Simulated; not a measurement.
# SrTiO3: the cost of one run

Computed with an electronic-structure code (DFT PBE, scalar-relativistic, plane waves, PAW, unless a step's input says otherwise).

## 1. The structure to begin with

Symmetry: Pm-3m, No. 221, cubic system. Conventional cell: a = 4.104 Å, b = 4.104 Å, c = 4.104 Å, α = 90.00°, β = 90.00°, γ = 90.00°. Sr (site symmetry m-3m) has 12 O at 2.90 Å in its first shell of neighbours. Ti (site symmetry m-3m) is surrounded by 6 O at 2.05 Å. Around O (site symmetry 4/mmm) lie 2 Ti at 2.05 Å and 4 Sr at 2.90 Å.

Structure file:

```cif
data_structure
_symmetry_space_group_name_H-M 'P 1'
_symmetry_Int_Tables_number 1
_cell_length_a 4.1041
_cell_length_b 4.1041
_cell_length_c 4.1041
_cell_angle_alpha 90.000
_cell_angle_beta 90.000
_cell_angle_gamma 90.000
_cell_volume 69.13
loop_
_atom_site_label
_atom_site_type_symbol
_atom_site_fract_x
_atom_site_fract_y
_atom_site_fract_z
_atom_site_occupancy
Sr1 Sr 0.50000 0.50000 0.50000 1
Ti1 Ti 0.00000 0.00000 0.00000 1
O1 O 0.50000 0.00000 0.00000 1
O2 O 0.00000 0.50000 0.00000 1
O3 O 0.00000 0.00000 0.50000 1
```

The cell is invented: species swapped into a database cell of NaWO3 (Pm-3m, No. 221), with Sr on the Na sites and Ti on the W sites. The dimensions are guesses.

## 2. The guess as it stands, on a coarse mesh

Input file input.yaml:

```yaml
crystal:
  lattice:
    - [4.10412369, 0.0, 0.0]
    - [0.0, 4.10412369, 0.0]
    - [0.0, 0.0, 4.10412369]
  atoms:
    - { symbol: Sr, position: [0.5, 0.5, 0.5] }
    - { symbol: Ti, position: [0.0, 0.0, 0.0], spin: 1.0 }
    - { symbol: O, position: [0.5, 0.0, 0.0] }
    - { symbol: O, position: [0.0, 0.5, 0.0] }
    - { symbol: O, position: [0.0, 0.0, 0.5] }
basis:
  ecutwfc: 420
kpoints:
  mp_grid: { grid: [4, 4, 4] }
hamiltonian:
  xc: pbe
scf:
  occupations: { method: gaussian, width: 0.1 }
  lower_state_search: "off"
output:
  forces: true
  stress: true
  eigenvalues: true
  populations: true
magnetization:
  spin_polarized: true
```

Launch:

```console
dft run input.yaml --threads 1 --pin off --max-ram 2560MiB --backend cpu --events-out ev --progress --plain --runs-dir out
```

**Question.** How long does this run take on 1 thread of Arm Neoverse V1, shared host, and how much memory does it need?

About 4.2 s, with a peak of 0.32 GiB.
